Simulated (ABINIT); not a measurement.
# ZrB (Pmm2) in ABINIT: optical spectrum with PBEsol

Aim: the optical spectrum of ZrB with PBEsol.

All numbers are computed with ABINIT 10.8.3 (patched build); they aren't measurements. Logs are shortened: lines on timing, memory, paths and dates and some standing lists are left out, and cuts for length are marked. The log counts tension as positive stress, the text compression.

## (1) Starting point

The structure is orthorhombic, space group Pmm2 (No. 25). Conventional cell: a = 3.306 Å, b = 3.355 Å, c = 2.943 Å, α = 90.00°, β = 90.00°, γ = 90.00°. Zr (site symmetry mm2) has 8 B at 2.60 to 2.99 Å and 2 Zr at 2.94 Å as nearest neighbours. Around B (site symmetry mm2) lie 8 Zr at 2.60 to 2.99 Å and 2 B at 2.94 Å.

The cell was built by a generator and needn't be a form met in nature.

## (2) Optical spectrum, PBEsol

run.abi

```
ndtset 3

pp_dirpath "./"
pseudos "Zr.upf, B.upf"

structure "poscar:POSCAR"
natom 2
chkprim 0
chksymtnons 0
tolsym 1.0e-6

ecut 38.0

ngkpt 8 8 10
nshiftk 1
shiftk 0.5 0.5 0.5
istwfk *1

ixc -116133

occopt 3
tsmear 0.00183747

nstep 80

iomode 3
prteig 0
prtebands 0

nband1 12
tolvrs1 1.0e-12
prtden1 1
prtwf1 0
kptopt1 1

iscf2 -3
getden2 1
nband2 20
nbdbuf2 4
tolwfr2 1.0e-12
nstep2 120
prtden2 0
kptopt2 1

optdriver3 8
wfk_task3 "wfk_optics_fullbz"
getwfk3 2
nband3 16
kptopt3 1
prtevk3 1
inclvkb3 2
```

POSCAR

```
ZrB
1.0
    3.3062878900      0.0000000000      0.0000000000
    0.0000000000      3.3548418900      0.0000000000
    0.0000000000      0.0000000000      2.9433425900
Zr B
1 1
Direct
    0.0000000000      0.5000000000      0.1430201400  Zr
    0.5000000000      0.0000000000      0.7684669200  B
```

optic.abi

```
&FILES
 ddkfile_1 = 'runo_DS3_1_EVK.nc',
 ddkfile_2 = 'runo_DS3_2_EVK.nc',
 ddkfile_3 = 'runo_DS3_3_EVK.nc',
 wfkfile = 'runo_DS3_WFK.nc'
/
&PARAMETERS
 broadening = 0.005512,
 domega = 0.002,
 maxomega = 0.8,
 scissor = 0.000000,
 tolerance = 0.002
/
&COMPUTATIONS
 num_lin_comp = 3,
 lin_comp = 11,22,33,
 num_nonlin_comp = 0
/
```

Potentials or basis: PseudoDojo NC SR PBEsol v0.4 stringent.

Run with:

```console
abinit run.abi > log 2>&1
optic optic.abi > optic.log 2>&1
```

run.abo:

```text
.Version 10.8.3 of ABINIT
 DATASET    1 : space group Pm m 2 (# 25); Bravais oP (primitive ortho.)
================================================================================
 Values of the parameters that define the memory need for DATASET  1.
     intxc =       0    ionmov =       0      iscf =       7    lmnmax =       6
     lnmax =       6     mgfft =      36  mpssoang =       3    mqgrid =    3001
     natom =       2  nloc_mem =       1    nspden =       1   nspinor =       1
    nsppol =       1      nsym =       4    n1xccc =    2501    ntypat =       2
    occopt =       3   xclevel =       2
       mpw =        2479          nfft =       41472          nkpt =          80
================================================================================
================================================================================
[... 13 lines left out ...]
 DATASET    3 : space group Pm m 2 (# 25); Bravais oP (primitive ortho.)
================================================================================
 Values of the parameters that define the memory need for DATASET  3.
     intxc =       0    ionmov =       0      iscf =       7    lmnmax =       6
     lnmax =       6     mgfft =      36  mpssoang =       3    mqgrid =    3001
     natom =       2  nloc_mem =       1    nspden =       1   nspinor =       1
    nsppol =       1      nsym =       4    n1xccc =    2501    ntypat =       2
    occopt =       3   xclevel =       2
       mpw =        2479          nfft =       41472          nkpt =          80
================================================================================
================================================================================

--------------------------------------------------------------------------------
------------- Echo of variables that govern the present computation ------------
--------------------------------------------------------------------------------
 -outvars: echo values of preprocessed input variables --------
            acell      1.0000000000E+00  1.0000000000E+00  1.0000000000E+00 Bohr
              amu      9.12240000E+01  1.08110000E+01
          chkprim           0
      chksymtnons           0
             ecut      3.80000000E+01 Hartree
           getden1          0
           getden2          1
           getden3          0
           getwfk1          0
           getwfk2          0
           getwfk3          2
             iscf1          7
             iscf2         -3
             iscf3          7
              ixc     -116133
           jdtset        1    2    3
                       outvar_i_n : Printing only first  50 k-points.
         kptrlatt        8    0    0      0    8    0      0    0   10
          kptrlen      4.99838288E+01
            natom           2
            nband1         12
            nband2         20
            nband3         16
           nbdbuf1          0
           nbdbuf2          4
[... 305 lines left out ...]
              =  0.529177210544  0.529177210544  0.529177210544 angstroms
 Eigenvalues (hartree) for nkpt=  80  k points:
 kpt#   1, nband= 20, wtk=  0.01250, kpt=  0.0625  0.0625  0.0500 (reduced coord)
  -1.45805   -0.64618   -0.64564   -0.63164    0.01454    0.27240    0.28084    0.36743
   0.39449    0.45916    0.47999    0.50148    0.52413    0.63424    0.78871    0.84436
   0.92189    0.94250    1.02809    1.03737
      occupation numbers for kpt#   1
   2.00000    2.00000    2.00000    2.00000    2.00000    2.00000    2.00000    0.00000
   0.00000    0.00000    0.00000    0.00000    0.00000    0.00000    0.00000    0.00000
   0.00000    0.00000    0.00000    0.00000
 prteigrs : prtvol=0 or 1, do not print more k-points.

--- !EnergyTerms
iteration_state     : {dtset: 2, }
comment             : Components of total free energy in Hartree
kinetic             :  1.60199880921830E+01
hartree             :  7.75116796284216E+00
xc                  : -1.10505156256485E+01
Ewald energy        : -4.05001096972349E+01
psp_core            :  1.50389727503852E+00
local_psp           : -3.26006804993360E+01
non_local_psp       :  5.36328316538723E+00
internal            : -5.35129693267684E+01
'-kT*entropy'       : -6.97834235425516E-04
total_energy        : -5.35136671610039E+01
...

--- !EnergyTermsDC
iteration_state     : {dtset: 2, }
comment             : '"Double-counting" decomposition of free energy'
band_energy         : -5.28462531548935E+00
Ewald energy        : -4.05001096972349E+01
psp_core            :  1.50389727503852E+00
xc_dc               : -9.23213154995672E+00
internal            : -5.35129692876424E+01
'-kT*entropy'       : -6.97834235425516E-04
total_energy_dc     : -5.35136671218778E+01
...

================================================================================
== DATASET  3 ==================================================================

--- !DatasetInfo
iteration_state: {dtset: 3, }
dimensions: {natom: 2, nkpt: 80, mband: 16, nsppol: 1, nspinor: 1, nspden: 1, mpw: 2479, }
cutoff_energies: {ecut:  38.0, pawecutdg:  -1.0, }
electrons: {nelect:   1.50000000E+01, charge:   0.00000000E+00, occopt:   3.00000000E+00, tsmear:   1.83747000E-03, }
meta: {optdriver: 8, wfk_task: 7, }
...

 mkfilename : getwfk/=0, take file _WFK from output of DATASET   2.

--------------------------------------------------------------------------------

 Computation of velocity matrix elements (DDK)

 Parameters extracted from the Abinit header:
    ecut:     38.0
    nkpt:    640
    mband:   20
    nsppol:  1
    nspinor: 1
    useylm:  0
    inclvkb: 2
    bmin: 1, bmax: 20
    Computing diagonal and off-diagonal matrix elements
    Between band index bmin: 1, bmax: 20

== END DATASET(S) ==============================================================
================================================================================

 -outvars: echo values of variables after computation  --------
            acell      1.0000000000E+00  1.0000000000E+00  1.0000000000E+00 Bohr
           etotal1    -5.3513667122E+01
           etotal2    -5.3513667122E+01
           etotal3     0.0000000000E+00
            fcart1    -0.0000000000E+00 -0.0000000000E+00  3.8436502760E-03
                      -0.0000000000E+00 -0.0000000000E+00 -3.8436502760E-03
            fcart3     0.0000000000E+00  0.0000000000E+00  0.0000000000E+00
                       0.0000000000E+00  0.0000000000E+00  0.0000000000E+00
            rprim      6.2479786055E+00  0.0000000000E+00  0.0000000000E+00
                       0.0000000000E+00  6.3397323678E+00  0.0000000000E+00
                       0.0000000000E+00  0.0000000000E+00  5.5621113898E+00
           strten1     6.8322961666E-04  6.3365776853E-04  6.5815838050E-04
                       0.0000000000E+00  0.0000000000E+00  0.0000000000E+00
           strten3     0.0000000000E+00  0.0000000000E+00  0.0000000000E+00
                       0.0000000000E+00  0.0000000000E+00  0.0000000000E+00
           xangst      0.0000000000E+00  1.6774209450E+00  4.2095726929E-01
                       1.6531439450E+00  0.0000000000E+00  2.2618614146E+00
             xred      0.0000000000E+00  5.0000000000E-01  1.4302014000E-01
                       5.0000000000E-01  0.0000000000E+00  7.6846692000E-01
 Calculation completed.
```

Run time: 2.5 min. Hardware: 1 thread of Arm Neoverse V1, shared host; peak memory 0.58 GiB.

What came out:

```
Free energy   : -1456.1811 eV
Pressure      : -19.4 GPa
Largest force : 0.198 eV/Å
```

Forces in eV/Å, atoms in the order of the input:
```
Zr   0.000  0.000  0.198
B    0.000  0.000 -0.198
```

Stress tensor (GPa, compression positive):
```
-20.10   0.00   0.00
  0.00 -18.64   0.00
  0.00   0.00 -19.36
```

Dielectric function (mean over the directions given):
```csv
energy (eV),real part,imaginary part
0.33,37.21,7.60
1.31,21.16,25.86
2.29,9.87,20.62
3.37,-3.88,16.47
4.35,-1.95,7.25
5.44,-1.23,7.06
6.42,-4.53,6.04
7.51,-2.64,3.01
8.49,-1.41,2.60
9.58,-0.42,2.22
10.56,-1.17,1.75
11.65,-0.88,1.53
12.63,-0.53,0.81
13.71,-0.27,1.00
14.69,-0.33,0.78
15.78,-0.01,0.52
16.76,0.04,0.50
17.85,0.24,0.32
18.83,0.41,0.29
19.92,0.54,0.37
```

Caveat: the intraband (Drude) term is left out; spectra need much finer meshes, so this one isn't converged; independent-particle spectra lack excitons; so large a pressure means that the cell lies far from this level's equilibrium, or that cutoff or potentials fall short.
